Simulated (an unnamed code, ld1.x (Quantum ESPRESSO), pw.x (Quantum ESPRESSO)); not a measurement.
**From atom to crystal: TM potential for Os (Z = 76)**

ld1.x (Quantum ESPRESSO) 7.5 input, shortened:

```
&input
   title='Os', zed=76., rel=1, dft='PBE', iswitch=3,
   config='[Xe] 4f14 5d6 6s1 6p1'
 /
 &inputp
   pseudotype=2, tm=.true., lloc=-1, rcloc=2.50,
   nlcc=.false.
 /
3
6S  1  0   1.00   0.00  3.86  3.86  0.0
6P  2  1   1.00   0.00  3.10  3.10  0.0
5D  3  2   6.00   0.00  1.75  1.75  0.0
 &test
   configts(1)='5d6 6s1 6p1'
 /
```

Atomic tests: cutoffs needed: 35 Ry and 40 Ry (the cutoffs (Ry, on a coarse ladder) from which the occupation-weighted sum of valence levels, in a spherical-Bessel basis at the reference potential, stays within 10 and 1 mRy of its value at 400 Ry); ghost test: no extra level below or beside the all-electron valence levels (s, p, d, f tested) (spherical-Bessel basis up to 400 Ry, 20 bohr box); configuration tests: 1 of 7 tests not solved or not reliable.

Crystal test: fcc Os in pw.x 7.5, no spin, 15³ k-points, Fermi–Dirac smearing 0.01 Ry, cutoffs 50/200 Ry. The lattice is a test structure that the element need not adopt, and mesh and smearing are coarse.

pw.x input:

```
&control
  calculation='scf', prefix='x', pseudo_dir='./', outdir='./tmp', tstress=.true., disk_io='none'
/
&system
  ibrav=0, nat=1, ntyp=1, ecutwfc=50, ecutrho=200, nbnd=11,
  occupations='smearing', smearing='fd', degauss=0.01
/
&electrons
  conv_thr=1e-09, mixing_beta=0.4, electron_maxstep=70
/
ATOMIC_SPECIES
Os 1.0 Os.UPF
CELL_PARAMETERS angstrom
  0.00000000 1.92753083 1.92753083
  1.92753083 0.00000000 1.92753083
  1.92753083 1.92753083 0.00000000
ATOMIC_POSITIONS crystal
Os 0.0000 0.0000 0.0000
K_POINTS automatic
15 15 15 0 0 0
```

```bash
pw.x < Os.scf.in > Os.scf.out
```

Problem. How does the run end?

Solution. It converges; the pressure is -1.11 GPa against 0.41 GPa from all-electron LAPW. The largest radius (3.86 bohr) exceeds half the bond length (2.58 bohr), so the spheres overlap, which is one possible source of error among others. Atomic configuration tests: 1 of 7 tests not solved or not reliable. The logarithmic derivative shows an extra or strongly shifted pseudo pole above the reference energy (s near 0.13 Ry). The log shows:

```
     number of electrons       =         8.00
     number of Kohn-Sham states=           11
     kinetic-energy cutoff     =      50.0000  Ry
     charge density cutoff     =     200.0000  Ry
     scf convergence threshold =      1.0E-09
     Exchange-correlation= PBE
     number of k points=   120  Fermi-Dirac smearing, width (Ry)=  0.0100
     iteration #  1     ecut=    50.00 Ry     beta= 0.40
     total energy              =     -30.69509868 Ry
     estimated scf accuracy    <       0.09494945 Ry
     iteration #  2     ecut=    50.00 Ry     beta= 0.40
     total energy              =     -30.69644372 Ry
     estimated scf accuracy    <       0.01047263 Ry
     iteration #  3     ecut=    50.00 Ry     beta= 0.40
     total energy              =     -30.69834388 Ry
     estimated scf accuracy    <       0.00010606 Ry
     iteration #  4     ecut=    50.00 Ry     beta= 0.40
     total energy              =     -30.69835914 Ry
     estimated scf accuracy    <       0.00001846 Ry
     iteration #  5     ecut=    50.00 Ry     beta= 0.40
     total energy              =     -30.69836230 Ry
     estimated scf accuracy    <       0.00000091 Ry
     iteration #  6     ecut=    50.00 Ry     beta= 0.40
     total energy              =     -30.69836244 Ry
     estimated scf accuracy    <       0.00000001 Ry
     iteration #  7     ecut=    50.00 Ry     beta= 0.40
     the Fermi energy is    18.4371 ev
!    total energy              =     -30.69836244 Ry
     estimated scf accuracy    <          9.9E-10 Ry
     smearing contrib. (-TS)   =      -0.00332968 Ry
     The total energy is F=E-TS. E is the sum of the following terms:
     one-electron contribution =      14.97126149 Ry
     hartree contribution      =       0.98235845 Ry
     xc contribution           =      -6.36989623 Ry
     ewald contribution        =     -40.27875648 Ry
     convergence has been achieved in   7 iterations
          total   stress  (Ry/bohr**3)                   (kbar)     P=      -11.15
     Message from routine punch:
     Nothing written, as per user request (disk_io='none')
```

Time and hardware: one of the runs behind this took 1.9 s of wall time on one thread of Arm Neoverse V1. The machine was shared with other jobs, which can slow a run.
